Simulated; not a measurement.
An input:

```yaml
crystal:
  lattice:
    - [2.2256174473, 0.0, 0.0]
    - [0.0, 2.2256174473, 0.0]
    - [0.0, 0.0, 2.2256174473]
  atoms:
    - { symbol: Ni, position: [0.0, 0.0, 0.0], spin: 0.529 }
hamiltonian:
  xc: pbesol
  pseudopotentials:
    kind: paw
    paw:
      Ni: "pseudopotentials/Ni.paw"
basis:
  ecutwfc: 420
  fft_grid_basis: typed
kpoints:
  mp_grid: { grid: [15, 15, 15], shift: [0, 0, 0] }
magnetization:
  spin_polarized: true
scf:
  occupations: { method: fermi_dirac, width: 0.05 }
  lower_state_search: "off"
output:
  stress: true
  write_density: true
  write_potential: true
  elf: true
  volumetric_format: npy
```

Terminal output

```
Warning: the record states the generating functional pbe (its physics header spells it `PBE`), which answers neither for hamiltonian.xc's functional nor for the pbesol family's — results may be inconsistent (PPs are generated against a specific XC)
Engine: dft, aarch64-unknown-linux-gnu
Pseudopotentials: kind: paw
Pseudopotential: Ni, paw, valence charge 18, recommended cutoff 420 eV (normal) 
Functional definition: PBEsol
  exchange = pbesol_x
  correlation = pbesol_c
Crystal: 1 atoms, lattice volume = 11.024 Å³
Basis set: ecut = 420 eV, 203 PW (Γ)
Bands: 14, of which v1, the nominal top of the filled ones, is band 9 counted from 1 (8 counted from 0)
Symmetry: 48 space group operations
Space group: Pm-3m (ITA 221), of the structure as read, at distance tolerance 2.2e-5 Å
Magnetic group: BNS 221.92 (UNI 1594), of the structure as read, at distance tolerance 2.2e-5 Å
k-points: 120 of 3375
Non-local potential: Ni, projectors of the file, l = 0: 3, l = 1: 2, l = 2: 3, l = 3: 1
PAW form: soft (Blöchl's): semilocal exchange-correlation on the pseudo side does not see the compensation charge
PAW frozen core: Ni, regenerated for the run's functional, and the local potential with it (the file was generated under x = pbe(κ = 0.804, μ = 0.2195149727645171), c = pbe(β = 0.06672455060314922))
PAW one-centre angular grid: Ni, 590 points (default); XC on 64 Gauss nodes
Initial density: superposition of atomic densities (chi_scale 0.1, normalization cell)
Starting moments: Σ|m| = 0.529 μB on 1 of 1 site
Initial wavefunctions: pseudopotential atomic-orbital guess
Functional: x = pbesol(κ = 0.804, μ = 0.12345679012345678), c = pbesol(β = 0.046)
iter 1 solved again at ethr=9.67e-4 eV; its pass at ethr=3.10e-3 eV (dr2=1.74e-1 eV) is discarded
SCF iter   1: F=—  HF=-5804.167748 eV  |F-HF|=—  |Δ(HF+E_count)|=         —  Δρ=2.91e-2 (↑2.61e-2 ↓2.91e-2)  dr2=1.73e-1  dr2_m=5.06e-3  M=0.425 μB ∫|m|=0.429 μB  β_m=0.30  ethr=9.67e-4  ⟨swp⟩=1.0  Hψ=23036  notcnv=0
SCF iter   2: F=—  HF=-5804.162850 eV  |F-HF|=—  |Δ(HF+E_count)|=   4.90e-3  Δρ=1.42e-2 (↑1.42e-2 ↓1.40e-2)  dr2=4.32e-2  dr2_m=3.00e-3  M=0.420 μB ∫|m|=0.428 μB  β_m=0.30  ethr=9.63e-4  ⟨swp⟩=2.0  Hψ=4487  notcnv=0
SCF iter   3: F=—  HF=-5804.161740 eV  |F-HF|=—  |Δ(HF+E_count)|=   1.11e-3  Δρ=7.62e-3 (↑7.62e-3 ↓7.25e-3)  dr2=1.23e-2  dr2_m=1.70e-3  M=0.418 μB ∫|m|=0.429 μB  β_m=0.30  ethr=2.40e-4  ⟨swp⟩=2.0  Hψ=4753  notcnv=0
SCF iter   4: F=—  HF=-5804.155976 eV  |F-HF|=—  |Δ(HF+E_count)|=   5.76e-3  Δρ=4.68e-3 (↑3.20e-3 ↓4.68e-3)  dr2=6.82e-4  dr2_m=8.82e-4  M=0.418 μB ∫|m|=0.432 μB  β_m=1.00  ethr=6.85e-5  ⟨swp⟩=2.0  Hψ=4590  notcnv=0
SCF iter   5: F=—  HF=-5804.158670 eV  |F-HF|=—  |Δ(HF+E_count)|=   2.69e-3  Δρ=1.41e-3 (↑1.28e-3 ↓1.41e-3)  dr2=2.09e-4  dr2_m=2.40e-5  M=0.410 μB ∫|m|=0.432 μB  β_m=0.30  ethr=3.79e-6  ⟨swp⟩=2.6  Hψ=6510  notcnv=0
SCF iter   6: F=—  HF=-5804.159592 eV  |F-HF|=—  |Δ(HF+E_count)|=   9.22e-4  Δρ=1.08e-3 (↑1.08e-3 ↓6.40e-4)  dr2=1.12e-4  dr2_m=3.34e-5  M=0.408 μB ∫|m|=0.430 μB  β_m=0.30  ethr=1.16e-6  ⟨swp⟩=2.0  Hψ=4803  notcnv=0
Mixer restart at iter 6: flushing history
spin-set hold released at iteration 6 (site moments contracting): the magnetisation degrees of freedom join the quasi-Newton model from the next iteration; the mixer history was flushed
SCF iter   7: F=—  HF=-5804.159787 eV  |F-HF|=—  |Δ(HF+E_count)|=   1.95e-4  Δρ=7.78e-4 (↑7.78e-4 ↓5.44e-4)  dr2=1.41e-5  dr2_m=3.93e-5  M=0.407 μB ∫|m|=0.429 μB  β_m=0.64  ethr=6.21e-7  ⟨swp⟩=1.0  Hψ=3373  notcnv=0
SCF iter   8: F=—  HF=-5804.160134 eV  |F-HF|=—  |Δ(HF+E_count)|=   3.47e-4  Δρ=1.92e-3 (↑1.92e-3 ↓1.03e-3)  dr2=4.99e-4  dr2_m=2.73e-5  M=0.402 μB ∫|m|=0.426 μB  β_m=0.50  ethr=7.82e-8  ⟨swp⟩=2.0  Hψ=5634  notcnv=0
SCF iter   9: F=—  HF=-5804.160044 eV  |F-HF|=—  |Δ(HF+E_count)|=   9.04e-5  Δρ=7.75e-4 (↑3.26e-4 ↓7.75e-4)  dr2=1.43e-5  dr2_m=2.99e-5  M=0.401 μB ∫|m|=0.424 μB  β_m=0.75  ethr=7.82e-8  ⟨swp⟩=2.1  Hψ=5713  notcnv=0
SCF iter  10: F=—  HF=-5804.160049 eV  |F-HF|=—  |Δ(HF+E_count)|=   4.82e-6  Δρ=2.09e-4 (↑8.43e-5 ↓2.09e-4)  dr2=9.16e-7  dr2_m=2.14e-6  M=0.398 μB ∫|m|=0.421 μB  β_m=0.88  ethr=7.82e-8  ⟨swp⟩=1.5  Hψ=3932  notcnv=0
iter 11 did not close the SCF: its close was put off for a magnetic moment that had not settled (scf_convergence_deferred on its scf_iter line)
SCF iter  11: F=-5804.160049 eV  HF=-5804.160049 eV  |F-HF|=3.03e-8  |Δ(HF+E_count)|=   3.94e-7  Δρ=2.76e-5 (↑2.30e-5 ↓2.76e-5)  dr2=1.38e-9  dr2_m=6.24e-8  M=0.397 μB ∫|m|=0.420 μB  β_m=0.94  ethr=5.56e-10  ⟨swp⟩=6.2  Hψ=18778  notcnv=0
SCF iter  12: F=-5804.160049 eV  HF=-5804.160049 eV  |F-HF|=1.46e-9  |Δ(HF+E_count)|=   4.42e-8  Δρ=3.02e-6 (↑3.02e-6 ↓2.56e-6)  dr2=1.65e-9  dr2_m=1.03e-10  M=0.397 μB ∫|m|=0.419 μB  ethr=7.67e-12  ⟨swp⟩=4.4  Hψ=16591  notcnv=0
SCF 1 converged in 12 iterations: F = -5804.160049 eV  dr2 = 1.65e-9
SCF converged after 12 iterations
Magnetization: 0.3969 μB (9.1985 up, 8.8015 down)
Absolute magnetization: 0.4195 μB (∫|ρ↑−ρ↓|, with the PAW one-centre terms)
Spin contamination: 0.0014 ħ² per cell (⟨S²⟩ above its minimum at these occupations)
Per-site moments (μB) at R_I (Å): [(0.4050851340952407, 0.91806719701125)]
Free energy (F): -5804.160049 eV
Harris-Foulkes:  -5804.160049 eV  (|F-HF|=1.46e-9)
Internal energy: -5804.146365 eV  (E = F + TS)
E sigma→0 (E₀):  -5804.153207 eV
Entropy (-TS):   -0.013684 eV (-13.684 meV/atom)
Fermi energy:    17.691030 eV
--- Per-component energies (eV) ---
  E_band       = -291.277228
  E_kinetic    = 285.113326
  E_local      = -3567.562617  (includes V_loc(G=0)·N_el)
  E_nonlocal   = 639.285739
  E_hartree    = 1494.149979
  E_xc         = -84.595800
  E_vxc        = -109.494926  (∫ρ·V_xc dr)
  E_paw        = -1596.870296  (= ΣΔE_a)
  E_vpaw       = -526.922344  (= ΣTr[D̂ρ^β])
  E_aug_tail   = 0.000466  (compensation charges beyond the density's cutoff)
  E_ewald      = -2973.864451
  E_core_change = 0.197289  (= ΣΔE_core)
  E_smearing   = -0.013684  (= −TS)
  E_closure    = -0.000000  (closes the sum)
  Σ components = -5804.160049   (vs F -5804.160049, Δ=0.00e0)
--- Stress (GPa, compression-positive) ---
       16.976413       0.000000       0.000000
        0.000000      16.976413       0.000000
        0.000000       0.000000      16.976413
  P = ⅓ Tr σ = 16.9764 GPa (169.764 kbar)
--- Band table (eV; the first three rows and the last of 240) ---
  k-point 0 ↑: bands = ["-85.4697", "-45.8044", "-45.8044", "-45.8044", "8.7145", "13.5065", "13.5065", "17.4808", "17.4808", "17.4808", "38.6722", "38.6722", "38.6722", "42.5742"]
  k-point 1 ↑: bands = ["-85.4677", "-45.8211", "-45.8031", "-45.8031", "8.8597", "13.5285", "13.5783", "17.4197", "17.4197", "17.4856", "36.8085", "38.8649", "38.8649", "42.5921"]
  k-point 2 ↑: bands = ["-85.4619", "-45.8679", "-45.7992", "-45.7992", "9.2860", "13.5911", "13.7873", "17.2500", "17.2500", "17.4995", "33.8223", "39.4411", "39.4411", "42.6458"]
  k-point 119 ↓: bands = ["-84.8404", "-45.6160", "-45.6156", "-45.6156", "14.2287", "14.2846", "14.2846", "18.7619", "18.7619", "29.8270", "30.7327", "30.7327", "31.7446", "36.3430"]
```

The PBEsol equation of state behind this took 2.4 s on 2 threads of Arm Neoverse V1. The host was shared with other jobs. The program was a development build.
